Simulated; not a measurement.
Elements on the sites of an ideal bcc lattice, at a guessed lattice constant:

```yaml
crystal:
  lattice:
    - [-4.92336, 4.92336, -1.64112]
    - [-4.92336, -1.64112, 4.92336]
    - [1.64112, 4.92336, 4.92336]
  atoms:
    - { symbol: Zn, position: [0.00000, 0.00000, 0.00000] }
    - { symbol: Zn, position: [0.50000, 0.50000, 0.00000] }
    - { symbol: Zn, position: [0.60000, 0.10000, 0.10000] }
    - { symbol: Zn, position: [0.10000, 0.60000, 0.10000] }
    - { symbol: Zn, position: [0.20000, 0.20000, 0.20000] }
    - { symbol: Zn, position: [0.00000, 0.50000, 0.50000] }
    - { symbol: Zn, position: [0.10000, 0.10000, 0.60000] }
    - { symbol: Zn, position: [0.60000, 0.60000, 0.60000] }
    - { symbol: Zn, position: [0.70000, 0.20000, 0.70000] }
    - { symbol: Zn, position: [0.20000, 0.70000, 0.70000] }
    - { symbol: Zn, position: [0.30000, 0.30000, 0.80000] }
    - { symbol: Zn, position: [0.80000, 0.80000, 0.80000] }
    - { symbol: Zn, position: [0.90000, 0.40000, 0.90000] }
    - { symbol: Sn, position: [0.70000, 0.70000, 0.20000] }
    - { symbol: Sn, position: [0.80000, 0.30000, 0.30000] }
    - { symbol: Sn, position: [0.90000, 0.90000, 0.40000] }
    - { symbol: Au, position: [0.30000, 0.80000, 0.30000] }
    - { symbol: Au, position: [0.40000, 0.40000, 0.40000] }
    - { symbol: Au, position: [0.50000, 0.00000, 0.50000] }
    - { symbol: Au, position: [0.40000, 0.90000, 0.90000] }
```

Cell and atoms were relaxed without symmetry on coarser meshes and computed once more. Level of theory: DFT PBE, scalar-relativistic, plane waves, PAW.

Cutoff 420 eV; k points 4×4×5 on the computed 20-atom cell (Γ-centred); Gaussian smearing, width 0.10 eV; no spin polarisation.

The relaxation ran on 2×2×2 (shifted) and then 3×3×3 k points with a smearing of 0.1 eV, from sites shaken by 0.02 Å.

What does the relaxation give?

A volume of 18.21 Å³/atom and no gap on the mesh. It lies 0.05 eV/atom below the elements' standard states (static lattices, no corrections for gases). The atoms leave their sites by 1.36 Å (root mean square) and 2.12 Å at most, and the cell stretches by up to 22.7 % at fixed volume, so the lattice hasn't survived.

```yaml
crystal:
  lattice:
    - [-4.80904, 3.98827, -1.94299]
    - [-5.88043, -2.37072, 6.12412]
    - [1.79608, 3.84742, 4.91624]
  atoms:
    - { symbol: Zn, position: [0.99993, 0.76563, 0.14961] }
    - { symbol: Zn, position: [0.49418, 0.54445, 0.80627] }
    - { symbol: Zn, position: [0.53121, 0.13709, 0.91401] }
    - { symbol: Zn, position: [0.28882, 0.51608, 0.15662] }
    - { symbol: Zn, position: [0.36003, 0.15869, 0.25984] }
    - { symbol: Zn, position: [0.05087, 0.53992, 0.51414] }
    - { symbol: Zn, position: [0.10484, 0.19718, 0.55357] }
    - { symbol: Zn, position: [0.74681, 0.76401, 0.51363] }
    - { symbol: Zn, position: [0.82316, 0.02905, 0.69208] }
    - { symbol: Zn, position: [0.13559, 0.78810, 0.73881] }
    - { symbol: Zn, position: [0.19834, 0.34664, 0.89286] }
    - { symbol: Zn, position: [0.90354, 0.57797, 0.89533] }
    - { symbol: Zn, position: [0.80972, 0.32086, 0.78361] }
    - { symbol: Sn, position: [0.56125, 0.77863, 0.05346] }
    - { symbol: Sn, position: [0.76319, 0.40779, 0.28032] }
    - { symbol: Sn, position: [0.84839, 0.06496, 0.24151] }
    - { symbol: Au, position: [0.34858, 0.71914, 0.41781] }
    - { symbol: Au, position: [0.43375, 0.34813, 0.54425] }
    - { symbol: Au, position: [0.44667, 0.96149, 0.62771] }
    - { symbol: Au, position: [0.15792, 0.02947, 0.96521] }
```

The final mesh leaves forces up to 0.09 eV/Å and stresses up to 0.7 GPa: the relaxation ran on a coarser mesh, so the cell's shape, its bonds and its energy belong partly to that mesh.

Spin-orbit coupling is left out, which matters for the bands of heavy elements.

Cost: 2 runs of about 14 core-minutes in all (earlier runs that led there not counted), on AMD EPYC 9R45 (Zen 5) (shared hosts).